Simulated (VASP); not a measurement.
Wanted: the native input for a VASP 6.6.1 run.

| Quantity | Value |
| --- | --- |
| Task | single point |
| Functional | PBE |
| Potentials or basis | VASP PAW PBE potentials, release 64 (Zn) |
| Cutoff | 520 eV |
| k mesh | 20 × 20 × 3 |
| Occupations | gaussian, width 0.6 eV |
| Spin | no spin polarisation |
| Dipole correction | no |
| Further INCAR settings | ALGO = Normal; EDIFF = 1e-06; NBANDS = 84 |

The structure of Zn (an interface model) lies in POSCAR:

```
Zn                                      
1.0
    2.6859310000      0.0000000000      0.0000000000
   -1.3429655000      2.3260845200      0.0000000000
    0.0000000000      0.0000000000     29.3901149512
  Zn            
    12
Direct
     0.0000000000000000    0.0000000000000000    0.0004561278207129
     0.3333330000000032    0.6666669999999968    0.0838548812659308
     1.0000000000000000    0.0000000000000000    0.1661451187340692
     0.3333330000000032    0.6666669999999968    0.2495438721792871
     0.6666669999999968    0.3333330000000032    0.3337894578207150
     0.0000000000000000    1.0000000000000000    0.4171882212659265
     0.6666669999999968    0.3333330000000032    0.4994784487340714
     0.0000000000000000    0.0000000000000000    0.5828772021792892
     0.3333330000000032    0.6666669999999968    0.6671227978207108
     0.6666669999999968    0.3333330000000032    0.7505215512659288
     0.3333330000000032    0.6666669999999968    0.8328117787340733
     0.6666669999999968    0.3333330000000032    0.9162105421792850
```

The cell was built by a generator and needn't be a form met in nature.

The input as run:

INCAR

```
PREC     = Accurate       # precision mode
ENCUT    = 520            # plane-wave cutoff, eV
EDIFF    = 1E-6           # SCF threshold, eV
ISMEAR   = 0              # smearing method
SIGMA    = 0.6            # smearing width, eV
LREAL    = False          # projectors in reciprocal space
LASPH    = True           # aspherical terms in the spheres
NELM     = 60             # most SCF steps
ALGO     = Normal         # electronic algorithm
ISIF     = 2              # what is computed and relaxed
LWAVE    = False          # write WAVECAR
LCHARG   = False          # write CHGCAR
GGA      = PE             # functional
NBANDS   = 84             # bands
KPAR     = 4
```

KPOINTS

```
Automatic mesh
0
Gamma
  20 20 3
```

Potentials or basis: VASP PAW PBE potentials, release 64 (Zn).

Launch:

```console
$ cat potpaw_PBE.64/Zn/POTCAR > POTCAR
$ mpirun -np 4 vasp_std > vasp.out
```

Results of the run:

| Quantity | Value |
| --- | --- |
| Pressure | -0.1 GPa |
| Largest force | 0.015 eV/Å |
| Band gap on the k mesh | none (metal or under the smearing width) |

Run time: 6.7 min on 4 MPI ranks on Intel(R) Xeon(R) 6975P-C (Granite Rapids), on a shared host, peak memory 1.1 GiB a rank.
